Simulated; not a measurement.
**Mg2Ge: a prediction, then the measurements**

All numbers below come from an electronic-structure code, DFT PBE, scalar-relativistic, plane waves, PAW.

Plane waves to 420 eV, a k mesh through Γ of 10×10×10 on the computed 3-atom cell and Gaussian smearing (0.01 eV); no spin polarisation.

Relaxed structure:

```cif
data_structure
_symmetry_space_group_name_H-M 'Fm-3m'
_symmetry_Int_Tables_number 225
_cell_length_a 6.4223
_cell_length_b 6.4223
_cell_length_c 6.4223
_cell_angle_alpha 90.000
_cell_angle_beta 90.000
_cell_angle_gamma 90.000
_cell_volume 264.89
loop_
_atom_site_label
_atom_site_type_symbol
_atom_site_symmetry_multiplicity
_atom_site_Wyckoff_symbol
_atom_site_fract_x
_atom_site_fract_y
_atom_site_fract_z
_atom_site_occupancy
Mg1 Mg 8 c 0.25000 0.75000 0.75000 1
Ge1 Ge 4 b 0.50000 0.00000 0.00000 1
```

```json
{
  "Space group": "Fm-3m (No. 225)",
  "Volume per atom": "22.07 Å³",
  "Formation energy from the elements' standard states (uncorrected)": "-0.277 eV/atom",
  "Kohn–Sham band gap": "0.17 eV, indirect from Γ to X",
  "Orbital (Löwdin) character of the top 1 eV of the valence band": "Ge 4p 90 %, unprojected 7 %",
  "Electron masses at the edge by direction of the standard setting (m_e; one valley, along these axes only; no spin-orbit coupling)": "x: 0.55; y: 0.19; z: 0.19",
  "Hole masses at the edge by direction of the standard setting (m_e; one valley, along these axes only; no spin-orbit coupling)": "x: 0.34, 0.34, 0.072; y: 0.34, 0.34, 0.072; z: 0.34, 0.34, 0.072",
  "Bulk modulus": "50 GPa",
  "Its pressure derivative": "4.2",
  "Electronic dielectric constant xx, yy, zz (independent particles)": "18.2, 18.2, 18.2",
  "Bader charge by site (e)": "Mg (2 in the cell) 1.47, Ge (1 in the cell) -2.93"
}
```

**Against measurements.**

Measured lattice constant a of Mg2Ge: 6.38 Å (300 K; a printed reference work (data compilation)). This calculation gives 6.422 Å (+0.7 %). The calculation is for 0 K without zero-point motion.

The cell was reached from a generator's guess, though it ends in a space group that the part of the Crystallography Open Database at hand lists for this formula. Kohn–Sham gaps at this level usually fall short of measured ones.

Timing: 4 of the runs behind this (inputs of 3 atoms) needed 21 s to 1.8 min of wall time each, on one thread of Intel Xeon at 2.5 GHz (Skylake/Cascade Lake). For example: PBE cell relaxation (2 runs), 21 to 99 s each; PBE single point, 72 s. Launch command: `dft run input.yaml --threads 1 --pin off --max-ram 2560MiB --backend cpu --events-out ev --progress --plain --runs-dir out`. This isn't a like-for-like benchmark. The hosts were shared, so the times are rough. The program was a development build.
